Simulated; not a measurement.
Crystal: Cu2O.

```xyz
3
Lattice="0.0000 2.5114 2.5114 2.5114 0.0000 2.5114 2.5114 2.5114 0.0000" Properties=species:S:1:pos:R:3 pbc="T T T"
Cu    1.2557    1.2557    1.2557
Cu    3.7671    3.7671    3.7671
O     0.0000    0.0000    0.0000
```

The cell was built by a generator and needn't be a form met in nature.

```yaml
Program: an electronic-structure code
Task: relaxation of cell and atoms
Functional: PBEsol
Potentials_or_basis: all-electron LAPW, scalar-relativistic
Basis_error_allowed: 0.002 eV/atom
k_mesh: 7 × 7 × 7
Occupations: fermi-dirac, width 0.05 eV
Spin: no spin polarisation
```

At the start: volume 10.56 Å³/atom.

**Question.** How do energy, volume and symmetry change on relaxing?

**Answer.** Over 5 steps the energy falls by 3.7 meV/atom and the volume is 10.85 Å³/atom (+2.8 %); space group Fm-3m (No. 225, to 0.05 Å).

The path:
| step | energy change (eV) | largest force (eV/Å) | volume (Å³) |
| --- | --- | --- | --- |
| 1 | 0.0000 | 0.0000 | 31.68 |
| 2 | -0.0076 | 0.0000 | 32.06 |
| 3 | -0.0111 | 0.0000 | 32.53 |
| 4 | -0.0111 | 0.0000 | 32.56 |
| 5 | -0.0111 | 0.0000 | 32.56 |

Final structure:
```cif
data_structure
_symmetry_space_group_name_H-M 'P 1'
_symmetry_Int_Tables_number 1
_cell_length_a 3.5842
_cell_length_b 3.5842
_cell_length_c 3.5842
_cell_angle_alpha 60.000
_cell_angle_beta 60.000
_cell_angle_gamma 60.000
_cell_volume 32.56
loop_
_atom_site_label
_atom_site_type_symbol
_atom_site_fract_x
_atom_site_fract_y
_atom_site_fract_z
_atom_site_occupancy
Cu1 Cu 0.25000 0.25000 0.25000 1
Cu2 Cu 0.75000 0.75000 0.75000 1
O1 O 0.00000 0.00000 0.00000 1
```

Caveat: the k mesh is thin for a metal, which can move the energy by tens of meV per atom; the run has no spin polarisation.

Timing: the PBEsol cell relaxation behind this (3 atoms in its input) took 13 s on 2 threads of Arm Neoverse V1, with a peak memory of 0.31 GiB. Command: `dft run input.yaml --threads 2 --pin off --max-ram 6144MiB --backend cpu --events-out ev --progress --plain --runs-dir out`. The host was shared, so the time is rough. The program was a development build.
